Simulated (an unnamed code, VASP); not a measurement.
**One calculation of Sr3SnO, two programs**

INCAR

```
PREC = Accurate ; ENCUT = 520
EDIFF = 1E-7 ; ISMEAR = 0
SIGMA = 0.05 ; LREAL = False
LASPH = True ; NELM = 100
ALGO = Normal ; ISIF = 2
LWAVE = False ; LCHARG = False
GGA = PS ; NBANDS = 33
```

The input KPOINTS:

```
regular mesh
0
Gamma
  4 4 4
```

File POSCAR:

```
Sr3SnO
1.0
    5.0900280109      0.0000000000      0.0000000000
    0.0000000000      5.0900280109      0.0000000000
    0.0000000000      0.0000000000      5.0900280109
Sn O Sr
1 1 3
Direct
    0.0000000000      0.0000000000      0.0000000000
    0.5000000000      0.5000000000      0.5000000000
    0.5000000000      0.5000000000      0.0000000000
    0.5000000000      0.0000000000      0.5000000000
    0.0000000000      0.5000000000      0.5000000000
```

Input for the unnamed code:

```yaml
crystal:
  lattice:
    - [5.0900280109, 0.0, 0.0]
    - [0.0, 5.0900280109, 0.0]
    - [0.0, 0.0, 5.0900280109]
  atoms:
    - { symbol: Sn, position: [0.0, 0.0, 0.0] }
    - { symbol: O, position: [0.5, 0.5, 0.5] }
    - { symbol: Sr, position: [0.5, 0.5, 0.0] }
    - { symbol: Sr, position: [0.5, 0.0, 0.5] }
    - { symbol: Sr, position: [0.0, 0.5, 0.5] }
basis:
  ecutwfc: 420
kpoints:
  mp_grid: { grid: [4, 4, 4] }
hamiltonian:
  xc: pbesol
scf:
  occupations: { method: gaussian, width: 0.05 }
output:
  forces: true
  stress: true
  eigenvalues: true
```

The cell was built by a generator and isn't the measured one.

Alike in both runs: task single point; functional PBEsol; k mesh 4 × 4 × 4; occupations gaussian, width 0.05 eV; no spin polarisation.

```csv
,VASP,unnamed code
version,VASP 6.6.1,unnamed code
potentials or method,"VASP PAW PBE potentials, release 64 (Sn_d, O, Sr_sv)","scalar-relativistic, plane waves, PAW"
plane-wave cutoff (eV),520,420
valence electrons in the cell,50,50
```

|  | VASP | unnamed code | unnamed code less VASP |
| --- | --- | --- | --- |
| gap on the k mesh at the Fermi level (eV) | none | none | - |
| pressure (GPa) | 0.2 | 0.0 | -0.23 |

A gap of «none» marks a metal or a gap that the smearing closes.

Caveats: the PAW data sets were made with another functional, which shifts forces and pressure a little (VASP).

Time and hardware:

- unnamed code: 6.3 s of wall time on 1 thread of an Arm Neoverse N1, started by `dft run input.yaml --threads 1 --pin off --max-ram 1228MiB --backend cpu --events-out ev --progress --plain --runs-dir out`.

Each time is that of a single run on a shared host, so it is rough. A time includes anything else that the run computed. The unnamed code was a development build.
